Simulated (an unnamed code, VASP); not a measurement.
# Si26NiC27 (Ni_Si): VASP beside the unnamed code

Aim: how closely do two programs agree when they are given the same cell, functional and k mesh? Of the first pair: The structure shown is the start of the unnamed-code relaxation below; VASP solves that cell, so the two are compared at the walk's first step.

Main program and level: unnamed code; plane waves, with VASP 6.6.1 beside it; r2SCAN.

## (1) Starting point

The cell holds 54 atoms: 26 Si, 27 C and 1 Ni. Its edges and angles: a = 9.242 Å, b = 9.242 Å, c = 9.242 Å, α = 60.0°, β = 60.0°, γ = 60.0°. It derives from SiC (SiC (F-43m)). Nearest the centre at fractional (0.333, 0.667, 0.667): Ni54 at 0.05 Å, C41 at 1.89 Å, C44 at 1.90 Å, C43 at 1.91 Å, C35 at 1.93 Å, Si11 at 3.04 Å, Si3 at 3.05 Å, Si23 at 3.06 Å. The cell carries charge +1.

Structure file:

```cif
data_structure
_symmetry_space_group_name_H-M 'P 1'
_symmetry_Int_Tables_number 1
_cell_length_a 9.2417
_cell_length_b 9.2417
_cell_length_c 9.2417
_cell_angle_alpha 60.000
_cell_angle_beta 60.000
_cell_angle_gamma 60.000
_cell_volume 558.14
loop_
_atom_site_label
_atom_site_type_symbol
_atom_site_fract_x
_atom_site_fract_y
_atom_site_fract_z
_atom_site_occupancy
Si1 Si 0.99577 0.99954 0.00618 1
Si2 Si 0.00097 0.00197 0.33683 1
Si3 Si 0.00059 0.99360 0.66911 1
Si4 Si 0.00138 0.33629 0.00222 1
Si5 Si 0.99711 0.33148 0.33149 1
Si6 Si 0.99505 0.33244 0.66674 1
Si7 Si 0.99368 0.66698 0.00254 1
Si8 Si 0.99416 0.66790 0.33315 1
Si9 Si 0.00335 0.66287 0.66284 1
Si10 Si 0.33419 0.99397 0.00058 1
Si11 Si 0.33561 0.99353 0.33660 1
Si12 Si 0.33029 0.00527 0.66247 1
Si13 Si 0.32748 0.33697 0.99904 1
Si14 Si 0.33427 0.33377 0.32733 1
Si15 Si 0.33028 0.33449 0.66281 1
Si16 Si 0.33144 0.66815 0.00534 1
Si17 Si 0.33404 0.66555 0.32822 1
Si18 Si 0.67163 0.00151 0.99446 1
Si19 Si 0.66075 0.99920 0.33714 1
Si20 Si 0.66815 0.99389 0.67102 1
Si21 Si 0.66887 0.33603 0.00170 1
Si22 Si 0.66737 0.32957 0.33929 1
Si23 Si 0.66100 0.33227 0.66891 1
Si24 Si 0.66899 0.66006 0.00250 1
Si25 Si 0.67092 0.66110 0.33607 1
Si26 Si 0.66541 0.66105 0.67105 1
C27 C 0.08067 0.08663 0.08751 1
C28 C 0.08469 0.07829 0.42201 1
C29 C 0.07965 0.08186 0.75642 1
C30 C 0.07763 0.42157 0.08465 1
C31 C 0.08614 0.41382 0.41208 1
C32 C 0.08515 0.41193 0.75524 1
C33 C 0.08723 0.74875 0.07763 1
C34 C 0.08876 0.74555 0.41408 1
C35 C 0.07808 0.75428 0.74802 1
C36 C 0.41580 0.07753 0.08763 1
C37 C 0.41084 0.08388 0.42159 1
C38 C 0.41672 0.07804 0.74972 1
C39 C 0.42140 0.41796 0.07747 1
C40 C 0.41641 0.42172 0.41100 1
C41 C 0.41124 0.41579 0.75522 1
C42 C 0.41409 0.74533 0.08555 1
C43 C 0.41230 0.75105 0.41427 1
C44 C 0.41503 0.74652 0.75647 1
C45 C 0.75403 0.07858 0.08057 1
C46 C 0.74463 0.08329 0.41663 1
C47 C 0.75143 0.07764 0.75487 1
C48 C 0.75317 0.41228 0.08016 1
C49 C 0.74709 0.42297 0.41649 1
C50 C 0.74384 0.41786 0.75434 1
C51 C 0.74961 0.75522 0.07780 1
C52 C 0.75003 0.74409 0.42138 1
C53 C 0.75157 0.74768 0.75540 1
Ni54 Ni 0.33684 0.67079 0.66271 1
```

## (2) the unnamed code: relaxation, r2SCAN

The unnamed code runs on its PAW soft_1 files.

The two programs are compared at the cell with which this relaxation starts, whose forces are those of its first step.

File input.yaml:

```yaml
crystal:
  lattice:
    - [0.0, 2.17829624, 2.17829624]
    - [2.17829624, 0.0, 2.17829624]
    - [2.17829624, 2.17829624, 0.0]
  atoms:
    - { symbol: Si, position: [0.0, 0.0, 0.0] }
    - { symbol: C, position: [0.25, 0.25, 0.25] }
  supercell: [3, 3, 3]
  defects: [{ substitution: { at: 34, symbol: Ni } }]
total_charge: 1
basis:
  ecutwfc: 500
  xc_grid: 2
hamiltonian:
  xc: r2scan
  pseudopotentials: { kind: paw, paw: { folder: soft_1 } }
kpoints:
  mp_grid: { grid: [2, 2, 2], shift: [0.5, 0.5, 0.5] }
magnetization:
  spin_polarized: true
  initial_magnetization: 1
  spin_locking: { lock_magnetization: hard }
scf:
  occupations: { method: fixed }
  max_iter: 60
output:
  forces: true
  charged_corrections: { epsilon: 7.06, static_epsilon: 10.43 }
relax:
  f_tol: 0.02
  max_steps: 80
  random_displacement: { amplitude: 0.05, seed: 8845 }
checkpoint:
  write: "../qp1_M1.relax.run"
  compress: false
  write_wavefunctions: true
  write_every: 100000
```

Started as:

```sh
$ dft run input.yaml --threads 4 --pin off --max-ram 7536MiB --backend cpu --events-out ev --progress --plain --runs-dir out
```

Numbers of over 12 decimals in the logs are rounded to 6 here.

The log of the run:

```text
Warning: This run holds its total moment fixed (magnetization.spin_locking.lock_magnetization: hard) and mixes its density by anderson or broyden (scf.mixing.algorithm, typed or taken by auto). Slabs with a fixed moment have converged under broyden above another state at the same moment, at the default mixing steps and at smaller ones, and under scf.lower_state_search: standard, light or off a state that such a mixer [...]
Engine: dft, aarch64-unknown-linux-gnu
Pseudopotentials: kind: paw
Pseudopotential: Si, paw, valence charge 4, recommended cutoff 500 eV (meta_gga), soft_1/Si.paw
Pseudopotential: C, paw, valence charge 4, recommended cutoff 500 eV (meta_gga), soft_1/C.paw
Pseudopotential: Ni, paw, valence charge 18, recommended cutoff 500 eV (meta_gga), soft_1/Ni.paw
Functional definition: r2SCAN
  parameter k0 = 0.174
  parameter k1 = 0.065
  parameter a1 = 4.9479
  exchange = r2scan_x(k0 = k0, k1 = k1, a1 = a1)
  correlation = r2scan_c
Crystal: 54 atoms, lattice volume = 558.142 Å³
Basis set: ecut = 500 eV, 14163 PW (Γ), exchange–correlation on 144×144×144 points (8 copies of the dense FFT grid, shifted against one another)
Bands: 169, of which v1, the nominal top of the filled ones, is band 115 counted from 1 (114 counted from 0)
Symmetry: 1 space group operations
k-points: 4 of 8 (time reversal used)
Non-local potential: Si, projectors of the file, l = 0: 2, l = 1: 2, l = 2: 1
Non-local potential: C, projectors of the file, l = 0: 2, l = 1: 2, l = 2: 1
Non-local potential: Ni, projectors of the file, l = 0: 3, l = 1: 2, l = 2: 3, l = 3: 1
PAW form: soft (Blöchl's): semilocal exchange-correlation on the pseudo side does not see the compensation charge
PAW frozen core: Si, regenerated for the run's functional (the file was generated under x = pbe(κ = 0.804, μ = 0.219515), c = pbe(β = 0.066725))
PAW frozen core: C, regenerated for the run's functional (the file was generated under x = pbe(κ = 0.804, μ = 0.219515), c = pbe(β = 0.066725))
PAW frozen core: Ni, regenerated for the run's functional (the file was generated under x = pbe(κ = 0.804, μ = 0.219515), c = pbe(β = 0.066725))
PAW one-centre angular grid: Si, 302 points (default); XC on 160 Gauss nodes
PAW one-centre angular grid: C, 302 points (default); XC on 219 of its mesh's 2255 points in the sphere
PAW one-centre angular grid: Ni, 590 points (default); XC on 160 Gauss nodes
Initial density: superposition of atomic densities (chi_scale 0.1, normalization cell)
Starting moments: Σ|m| = 1 μB on 54 of 54 sites
Initial wavefunctions: pseudopotential atomic-orbital guess
Functional: x = r2scan, c = r2scan; τ floored in thin density (d = 2e-4 eV/Å³)
SCF iter   1: F=—  HF=-29312.351249 eV  |F-HF|=—  |Δ(HF+E_count)|=         —  Δρ=7.24e-2 (↑7.24e-2 ↓7.20e-2)  dr2=1.42e2  dr2_τ=3.63e0  dr2_m=3.45e-1  M=1.000 μB ∫|m|=1.009 μB  β_m=1.20  ethr=3.10e-3  ⟨swp⟩=4.0  Hψ=4604  notcnv=0  defer=416
preconditioner: auto → Resta (q_TF=auto, 2.352 Å⁻¹)  ε∞=4.0  [insulator: Δε(μ)=0.039 eV  Ē_g=13.384 eV  n_scr=112 (ndim 8)  ℏωp=23.4 eV  f_vac=0.000  ε∞_Penn≈4.0]
spin=Collinear: Resta preconditioning applied to the charge; magnetization (m = ρ↑ − ρ↓) channel mixes plain (no charge-response kernel on spin).
SCF iter   2: F=—  HF=-29284.614023 eV  |F-HF|=—  |Δ(HF+E_count)|=    2.77e1  Δρ=4.25e-2 (↑4.22e-2 ↓4.25e-2)  dr2=4.75e1  dr2_τ=1.94e-1  dr2_m=1.37e-2  M=1.000 μB ∫|m|=1.052 μB  β_m=1.20  ethr=3.10e-3  ⟨swp⟩=3.0  Hψ=2350  notcnv=0  defer=416  κ⁻¹=1.0e0(r=1)
SCF iter   3: F=—  HF=-29275.848996 eV  |F-HF|=—  |Δ(HF+E_count)|=    8.77e0  Δρ=2.00e-2 (↑1.64e-2 ↓2.00e-2)  dr2=5.07e0  dr2_τ=2.02e-2  dr2_m=9.91e-2  M=1.000 μB ∫|m|=1.103 μB  β_m=1.20  ethr=3.10e-3  ⟨swp⟩=3.0  Hψ=1896  notcnv=0  defer=416  κ⁻¹=9.9e-2(r=2)
SCF iter   4: F=—  HF=-29276.211855 eV  |F-HF|=—  |Δ(HF+E_count)|=   3.63e-1  Δρ=1.54e-2 (↑1.37e-2 ↓1.54e-2)  dr2=3.30e0  dr2_τ=1.03e-2  dr2_m=1.02e-2  M=1.000 μB ∫|m|=1.117 μB  β_m=1.20  ethr=2.21e-3  ⟨swp⟩=2.4  Hψ=2033  notcnv=0  defer=416  κ⁻¹=4.9e-2(r=3)
SCF iter   5: F=—  HF=-29276.243601 eV  |F-HF|=—  |Δ(HF+E_count)|=   3.17e-2  Δρ=9.14e-3 (↑8.81e-3 ↓9.14e-3)  dr2=1.02e0  dr2_τ=5.39e-3  dr2_m=2.76e-3  M=1.000 μB ∫|m|=1.116 μB  β_m=1.20  ethr=1.44e-3  ⟨swp⟩=2.0  Hψ=1208  notcnv=0  defer=416  κ⁻¹=3.4e-3(r=4)
[...]
k-point 2 ↑: bands = [... 111 lower, 8.7718, 8.8309, 9.0856, 9.5025, 10.0412, 10.1619, 11.8609, 13.0640, ... 50 higher]
  k-point 3 ↓: bands = [... 111 lower, 8.8157, 8.8751, 9.1215, 10.1070, 10.4743, 10.6417, 11.9027, 13.0798, ... 50 higher]
--- Relaxed structure (7 steps of the walk, 7 accepted, 0 SCFs on fresh bases) ---
  F+E_penalty+E_count = -29277.94724563 eV   max|allowed force component| = 1.397e-3 eV/Å
  atoms:
    - { symbol: Si, position: [-0.00108561, -0.000833026, 0.00104624] }
    - { symbol: C, position: [0.082458, 0.082265, 0.084152] }
    - { symbol: Si, position: [-0.00104734, -0.000796627, 0.333867] }
    - { symbol: C, position: [0.082204, 0.082772, 0.417124] }
    - { symbol: Si, position: [0.000389285, 0.00152954, 0.665513] }
    - { symbol: C, position: [0.082198, 0.082747, 0.750970] }
    - { symbol: Si, position: [-0.00104834, 0.331981, 0.00108649] }
    - { symbol: C, position: [0.082202, 0.415231, 0.084668] }
    - { symbol: Si, position: [-0.000730749, 0.332297, 0.334191] }
    - { symbol: C, position: [0.082561, 0.415597, 0.417479] }
    - { symbol: Si, position: [-0.000728139, 0.332302, 0.667292] }
    - { symbol: C, position: [0.082230, 0.415263, 0.751013] }
    - { symbol: Si, position: [0.000381339, 0.663617, 0.00342967] }
    - { symbol: C, position: [0.082196, 0.749082, 0.084637] }
    - { symbol: Si, position: [-0.000730131, 0.665406, 0.334193] }
    - { symbol: C, position: [0.082234, 0.749126, 0.417156] }
    - { symbol: Si, position: [0.000370028, 0.663674, 0.665572] }
    - { symbol: C, position: [0.075968, 0.751215, 0.753119] }
    - { symbol: Si, position: [0.331617, -0.000834776, 0.00105183] }
    - { symbol: C, position: [0.416249, 0.081820, 0.083718] }
    - { symbol: Si, position: [0.330594, 0.00152796, 0.335310] }
    - { symbol: C, position: [0.416055, 0.082743, 0.417116] }
    - { symbol: Si, position: [0.330556, 0.00149143, 0.665473] }
    - { symbol: C, position: [0.416226, 0.081773, 0.751145] }
    - { symbol: Si, position: [0.330593, 0.333412, 0.00342682] }
    - { symbol: C, position: [0.416051, 0.415226, 0.084640] }
    - { symbol: Si, position: [0.332376, 0.332299, 0.334192] }
    - { symbol: C, position: [0.416096, 0.415262, 0.417151] }
    - { symbol: Si, position: [0.330648, 0.333399, 0.665568] }
    - { symbol: C, position: [0.418190, 0.408991, 0.753115] }
    - { symbol: Si, position: [0.330557, 0.663580, 0.0033884] }
    - { symbol: C, position: [0.416230, 0.749258, 0.083664] }
    - { symbol: Si, position: [0.330653, 0.663673, 0.335293] }
    - { symbol: C, position: [0.418191, 0.751213, 0.410900] }
    - { symbol: Ni, position: [0.332394, 0.665423, 0.667324] }
    - { symbol: C, position: [0.418001, 0.751033, 0.752927] }
    - { symbol: Si, position: [0.666149, -0.000819146, 0.00107093] }
    - { symbol: C, position: [0.749222, 0.082254, 0.084140] }
    - { symbol: Si, position: [0.666133, -0.000833099, 0.333830] }
    - { symbol: C, position: [0.749238, 0.082265, 0.417374] }
    - { symbol: Si, position: [0.666135, -0.00083507, 0.666530] }
    - { symbol: C, position: [0.748795, 0.081823, 0.751167] }
    - { symbol: Si, position: [0.666132, 0.331946, 0.00104846] }
    - { symbol: C, position: [0.749236, 0.415485, 0.084153] }
    - { symbol: Si, position: [0.666172, 0.331982, 0.333866] }
    - { symbol: C, position: [0.749744, 0.415233, 0.417121] }
    - { symbol: Si, position: [0.668502, 0.333416, 0.665513] }
    - { symbol: C, position: [0.749718, 0.415228, 0.750969] }
    - { symbol: Si, position: [0.666135, 0.664645, 0.00105204] }
    - { symbol: C, position: [0.748788, 0.749279, 0.083715] }
    - { symbol: Si, position: [0.668500, 0.663619, 0.335308] }
    - { symbol: C, position: [0.749711, 0.749085, 0.417117] }
    - { symbol: Si, position: [0.668462, 0.663583, 0.665477] }
    - { symbol: C, position: [0.748742, 0.749258, 0.751147] }
```

It took 7.2 min on 4 threads of Arm Neoverse V1, shared host; peak memory 3.4 GiB.

## (3) VASP: single point, r2SCAN, start cell, pair 1

The same cell, functional and mesh now go to VASP, with its own data sets.

Lines of VASP's logs that name or quote its potential files are left out.

File INCAR:

```
SYSTEM = Si26NiC27
PREC = Accurate
ENCUT = 580
EDIFF = 1E-06
NELM = 200
ISMEAR = 0
SIGMA = 0.01
LREAL = Auto
ALGO = Normal
METAGGA = R2SCAN
LASPH = .TRUE.
NELECT = 221
NBANDS = 148
ISPIN = 2
MAGMOM = 0 0 0 0 -0 -0 0 -0 0 0 0 0 0 -0 0 0 0 0 0 0 0 0 0 0 0 0 -0 -0 -0 -0 0 -0 -0 -0 0.03 -0.01 -0 0 -0 -0 0.03 0 0.03 0.04 -0 -0 -0.01 -0 -0 -0 -0.01 -0 0 0.63
LMAXMIX = 4
LORBIT = 11
LWAVE = .FALSE.
LCHARG = .FALSE.
ISIF = 2
ISYM = 0
NUPDOWN = 1
GGA_COMPAT = .FALSE.
LMIXTAU = .TRUE.
```

File POSCAR:

```
Si26NiC27
1.0
    0.0000000000      6.5348887282      6.5348887282
    6.5348887282      0.0000000000      6.5348887282
    6.5348887282      6.5348887282      0.0000000000
Si C Ni
26 27 1
Direct
    0.9957654214      0.9995362584      0.0061804419
    0.0009676523      0.0019705768      0.3368344270
    0.0005925885      0.9936028750      0.6691098627
    0.0013809723      0.3362913420      0.0022163346
    0.9971089791      0.3314819257      0.3314908012
    0.9950502600      0.3324443752      0.6667394322
    0.9936775511      0.6669823590      0.0025404411
    0.9941624102      0.6679037978      0.3331484422
    0.0033547626      0.6628735668      0.6628359227
    0.3341907706      0.9939696754      0.0005786633
    0.3356098460      0.9935333252      0.3366034360
    0.3302852718      0.0052687202      0.6624721063
    0.3274754306      0.3369677116      0.9990445897
    0.3342671300      0.3337661268      0.3273326584
    0.3302814462      0.3344908522      0.6628131985
    0.3314447407      0.6681476428      0.0053369692
    0.3340356800      0.6655466039      0.3282173713
    0.6716305637      0.0015134152      0.9944556057
    0.6607528727      0.9992015931      0.3371390993
    0.6681489436      0.9938914033      0.6710204538
    0.6688656352      0.3360295165      0.0017030894
    0.6673653036      0.3295748542      0.3392929998
    0.6609954935      0.3322673255      0.6689067223
    0.6689897383      0.6600558448      0.0024965230
    0.6709168560      0.6610971020      0.3360652478
    0.6654146965      0.6610478280      0.6710507527
    0.0806728350      0.0866326916      0.0875069223
    0.0846886646      0.0782902389      0.4220085628
    0.0796549906      0.0818585476      0.7564210663
    0.0776281772      0.4215663976      0.0846474245
    0.0861358201      0.4138163804      0.4120774067
    0.0851486572      0.4119303498      0.7552385672
    0.0872295648      0.7487542181      0.0776323088
    0.0887575174      0.7455475835      0.4140804247
    0.0780807480      0.7542846106      0.7480216119
    0.4157998878      0.0775287876      0.0876291891
    0.4108432617      0.0838832952      0.4215860613
    0.4167230099      0.0780413441      0.7497172031
    0.4214018960      0.4179574609      0.0774658179
    0.4164056364      0.4217232480      0.4109974342
    0.4112446457      0.4157900942      0.7552154605
    0.4140938909      0.7453325837      0.0855521070
    0.4123014350      0.7510490544      0.4142696399
    0.4150332336      0.7465234992      0.7564748545
    0.7540278350      0.0785848117      0.0805704614
    0.7446308120      0.0832914718      0.4166270633
    0.7514274847      0.0776382003      0.7548690123
    0.7531686008      0.4122846022      0.0801609670
    0.7470865539      0.4229670336      0.4164934727
    0.7438430404      0.4178610553      0.7543379398
    0.7496097032      0.7552200512      0.0777978052
    0.7500314395      0.7440865793      0.4213785597
    0.7515673494      0.7476818968      0.7553967948
    0.3368422312      0.6707939006      0.6627076114
```

File KPOINTS:

```
Points of the shifted mesh
8
Reciprocal
 0.2500000000  0.2500000000  0.2500000000 1
 0.2500000000  0.2500000000  0.7500000000 1
 0.2500000000  0.7500000000  0.2500000000 1
 0.2500000000  0.7500000000  0.7500000000 1
 0.7500000000  0.2500000000  0.2500000000 1
 0.7500000000  0.2500000000  0.7500000000 1
 0.7500000000  0.7500000000  0.2500000000 1
 0.7500000000  0.7500000000  0.7500000000 1
```

Potentials, in the order of the species: Si, C and Ni (PBE family, release 64).

Started as:

```sh
$ export OMP_NUM_THREADS=3
$ mpirun -np 1 vasp_std
```

The log of the run:

```text
[banner, memory and clock lines left out]
running    1 mpi-ranks, on    1 nodes
[...]
Offloading initialized ...    1 GPUs detected
[...]
|                                                                             |
|               ----> ADVICE to this user running VASP <----                  |
|                                                                             |
|     You enforced a specific xc type in the INCAR file but a different       |
|     [... a line on the potential file left out ...]
|     I HOPE YOU KNOW WHAT YOU ARE DOING!                                     |
|                                                                             |

 LDA part: xc-table for (None), standard interpolation
 POSCAR, INCAR and KPOINTS ok, starting setup
[...]
entering main loop
       N       E                     dE             d eps       ncg     rms          rms(c)
DAV:   1     0.877374156223E+03    0.87737E+03   -0.10852E+05  4736   0.154E+03
DAV:   2    -0.487596989609E+03   -0.13650E+04   -0.12752E+04  5584   0.295E+02
DAV:   3    -0.612790092759E+03   -0.12519E+03   -0.12191E+03  5660   0.876E+01
DAV:   4    -0.617523454970E+03   -0.47334E+01   -0.46758E+01  5904   0.197E+01
DAV:   5    -0.617730708744E+03   -0.20725E+00   -0.20696E+00  6432   0.381E+00BRMIX: very serious problems
 the old and the new charge density differ
 old charge density:   222.00000 new  221.00000
    0.614E+01
DAV:   6    -0.581027832257E+03    0.36703E+02   -0.64997E+02  6024   0.124E+02    0.125E+02
DAV:   7    -0.554346802792E+03    0.26681E+02   -0.16345E+02  5456   0.277E+01    0.515E+01
DAV:   8    -0.527232066328E+03    0.27115E+02   -0.70474E+01  5952   0.829E+01    0.208E+01
DAV:   9    -0.527444513447E+03   -0.21245E+00   -0.16947E+01  6720   0.177E+01    0.113E+01
[...]
DAV:  18    -0.527789144947E+03    0.35197E-05   -0.40338E-05  6944   0.328E-02    0.297E-02
DAV:  19    -0.527789146625E+03   -0.16776E-05   -0.73371E-06  5936   0.105E-02    0.145E-02
DAV:  20    -0.527789146765E+03   -0.14002E-06   -0.67428E-07  3008   0.462E-03
   1 F= -.52778915E+03 E0= -.52778915E+03  d E =-.505499E-11  mag=     1.0000
```

Hardware: 1 × NVIDIA H100 80GB HBM3 (shared with other runs) with 1 MPI rank × 3 threads of AMD EPYC 7R13 (Zen 3), shared host.

Parts of OUTCAR (step 3):

```text
  FREE ENERGIE OF THE ION-ELECTRON SYSTEM (eV)
  ---------------------------------------------------
  free  energy   TOTEN  =      -527.7891467649 eV

  energy  without entropy=     -527.7891467649  energy(sigma->0) =     -527.78914676

 magnetization (x)
# of ion       s       p       d       tot
------------------------------------------
    1        0.000   0.000   0.000   0.000
    2        0.000   0.000   0.000   0.000
    3        0.001   0.001   0.000   0.002
    4        0.000   0.000   0.000   0.000
    5       -0.000  -0.000   0.000  -0.000
    6        0.000  -0.000   0.000  -0.000
    7        0.001   0.002   0.000   0.003
    8       -0.000  -0.001   0.000  -0.001
    9        0.001   0.001   0.000   0.001
   10        0.000   0.000   0.000   0.000
   11        0.001   0.001   0.000   0.002
   12        0.001   0.001   0.000   0.002
   13        0.002   0.003   0.000   0.005
[...]
--------------------------------------------------
tot          0.051   0.166   0.556   0.773
```

The cell holds one magnetic atom, so no antiferromagnetic order fits into it.

## (4) Comparison

Known differences besides the potentials themselves: VASP starts from the moments at which the unnamed code ended; VASP keeps PBE cores, the unnamed code makes them for the functional; fixed occupations in the unnamed code, narrow Gaussian smearing in VASP; the cutoff is 500 eV in the unnamed code and 580 eV in VASP (PREC = Accurate, projectors in real space). Total energies have different zeros and are not compared.

Forces on 10 of the 54 atoms, those with the largest forces and the largest differences (eV/Å; atoms numbered as in POSCAR):

```csv
atom,"unnamed code x, y, z","VASP x, y, z"
Si3,"1.179, -0.132, 1.737","1.168, -0.126, 1.739"
Si16,"-1.330, -0.608, -1.220","-1.331, -0.613, -1.220"
Si18,"1.284, 0.221, -1.243","1.275, 0.222, -1.239"
Si21,"-1.373, -0.406, -1.315","-1.371, -0.408, -1.309"
C41,"-1.171, -0.226, 0.067","-1.200, -0.197, 0.032"
C43,"-1.195, 0.626, 0.706","-1.235, 0.579, 0.748"
C44,"0.485, -0.120, 1.162","0.536, -0.072, 1.209"
C45,"1.729, -0.241, -0.454","1.725, -0.242, -0.452"
C48,"1.617, 1.113, 0.402","1.611, 1.108, 0.400"
C49,"-1.233, 0.948, -1.447","-1.237, 0.944, -1.445"
```

The forces differ by 12 meV/Å r.m.s., which is 1.6 % of the r.m.s. force of 0.761 eV/Å (both taken over all components). Moments aren't recorded for both runs of this pair, so they may hold unlike magnetic states. The cell carries a charge of +1 e against a uniform background, so its pressure also hangs on how the neutralising background is counted, and in a defect's cell a gap may be the spacing between its levels.

## (5) the unnamed code: relaxation, r2SCAN

This run makes the geometry at which the two programs are then compared.

The structure compared here is the end of the unnamed-code relaxation.

This is the run of step 2 again, met here at its other cell.

(Part 1 of 2 ends here.)

[Lines on the potential files, build, host, timing and source positions are cut from VASP's logs without a mark.]

[Logs are printed without paths, hosts, clocks, repeated set-up lines and the standing remarks that a program may print on its own settings, such as how far it seeks lower states.]

[Hosts, paths, dates, database ids (printed as entryN), source tags and the programs' standing remarks are cut or masked in the printed files.]

[VASP runs that did not converge can be left out without a line of their own.]
